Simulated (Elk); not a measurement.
Structural energies of virtual metals along a row

Elk 11.2.3 (with local patches), all-electron APW+lo under PBE, scalar-relativistic bands without spin–orbit coupling, R·Kmax = 7.5, k spacing 0.17 Å⁻¹, smearing 0.05 to 0.08 eV. Each row is a metal of one kind of atom with the nuclear charge Z (fractional values are virtual atoms), in bcc, fcc and hcp (c/a = 1.62) at the volume given, which was set and not relaxed, so trends mix Z with V. N(EF) comes from the interpolated density of states. Spin is left out. Energies are extrapolated to zero smearing and carry up to 10 meV/atom of mesh noise.

| Z | V (Å³/atom) | fcc − bcc (meV/atom) | hcp − bcc (meV/atom) | N(EF) bcc (states/eV) | sphere radius (bohr) |
| --- | --- | --- | --- | --- | --- |
| 3.00 | 20.19 | 1 | -2 | 0.50 | 2.60 |
| 3.34 | 15.05 | 1 | 5 | 0.42 | 2.42 |
| 3.66 | 12.09 | 29 | 26 | 0.25 | 2.25 |
| 4.40 | 7.35 | ? | ? | 0.32 | 1.90 |
| 4.72 | 7.24 | ? | -150 | 0.25 | 1.89 |

Problem. Fill in "fcc − bcc (meV/atom)" for the row "4.72".

Solution. -316.

Problem. Give the missing entry: row "4.40", column "hcp − bcc (meV/atom)".

Solution. -158.

Problem. Fill in "fcc − bcc (meV/atom)" for the row "4.40".

Solution. -227.

Time and hardware: 15 timed runs behind this took 6 to 43 s of wall time each (median 14 s), on one thread of various Arm Neoverse and Intel Xeon processors. Launch command: `OMP_NUM_THREADS=1 elk`. The hosts were shared with other jobs.
